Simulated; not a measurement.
# Structures of Mg3Br: which is lowest?

Plane-wave DFT with scalar-relativistic PAW potentials, cutoff 420 eV, Γ-centred meshes chosen by cell and gap, Gaussian smearing with energies taken to zero width. Every cell was relaxed (cell and atoms) in a run of its own, within the symmetry of its start. Functional: PBE.

Relaxed structures (starts from databases or built by putting these elements on another compound's sites):
A. Pm-3m, 4 atoms in the computed cell, a = 4.726 Å; sites (symmetry × multiplicity) Mg 4/mm.m × 3, Br m-3m × 1; start: built
B. P6_3/mmc, 8 atoms in the computed cell, a = 7.463 Å, c = 4.761 Å; sites (symmetry × multiplicity) Mg mm2 × 6, Br -6m2 × 2; start: built
C. Pm-3n, 8 atoms in the computed cell, a = 5.940 Å; sites (symmetry × multiplicity) Mg -4m.2 × 6, Br m-3. × 2; start: built

Rank them by energy. Could pressure change the order?

| structure | group | E − E(lowest) (meV/atom) | V (Å³/atom) | gap on mesh (eV) |
| --- | --- | --- | --- | --- |
| C | Pm-3n | 0.0 | 26.20 | 0.00 |
| B | P6_3/mmc | 15.1 | 28.71 | 0.00 |
| A | Pm-3m | 22.8 | 26.40 | 0.00 |

C is lowest, 15 meV/atom under B. The lowest is also the densest of these, so pressure wouldn't bring one of the others in at first order. Other structures may lie lower than all of these, and vibrations aren't counted.

Spin polarisation was left out, and a magnetic state may lie lower.

Run times: 3 timed runs behind this (PBE cell relaxation; inputs of 4 to 8 atoms) took 15 to 23 s of wall time each, on one thread of Intel Xeon Platinum 8581C (Emerald Rapids). Launch command: `dft run input.yaml --threads 1 --pin off --max-ram 2560MiB --backend cpu --events-out ev --progress --plain --runs-dir out`. The hosts were shared with other jobs. The program was a development build.
